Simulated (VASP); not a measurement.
CaI2:

```
Ca I
1.0
     4.46800    0.00000    0.00000
    -2.23400    3.86940    0.00000
     0.00000    0.00000    6.97318
Ca I
1 2
Direct
  0.00000 0.00000 0.00000
  0.33333 0.66667 0.25409
  0.66667 0.33333 0.74591
```

The cell was built by a generator and needn't be a form met in nature.

Base run:

| Property | Result |
| --- | --- |
| Program | VASP 6.6.1 |
| Functional | PBE |
| Potentials or basis | VASP PAW PBE potentials, release 64 (Ca_sv, I) |
| Cutoff | 520 eV |
| k mesh | 6 × 6 × 4 |
| Occupations | gaussian, width 0.01 eV |
| Spin | no spin polarisation |

Its results: band gap on the k mesh 3.47 eV, indirect (least direct gap 4.19 eV); pressure 1.0 GPa; largest force 0.009 eV/Å.

**Question.** The run is repeated on the same cell with these changes: functional from PBE to r2SCAN; further incar settings from ALGO = Fast; EDIFF = 1e-06; NBANDS = 19 to ALGO = Normal; EDIFF = 1e-06; NBANDS = 19. What comes out?

**Answer.** Band gap on the k mesh 3.94 eV, indirect (least direct gap 4.71 eV); pressure 0.7 GPa; largest force 0.006 eV/Å.

Caveats: spin-orbit coupling is left out, which moves the levels of the heavy elements; the PAW data sets were made with another functional, which shifts forces and pressure a little (some runs).

A k mesh can miss the band edges.

Wall-clock times with 3 atoms in the input: PBE single point, 80 s; r2SCAN single point, 6.3 min. They ran on one MPI rank of Intel Xeon Platinum 8259CL (Skylake/Cascade Lake). Launch command: `mpirun -np 1 vasp_std > vasp.out`. Each time covers all that its run computed. The hosts were shared with other jobs.
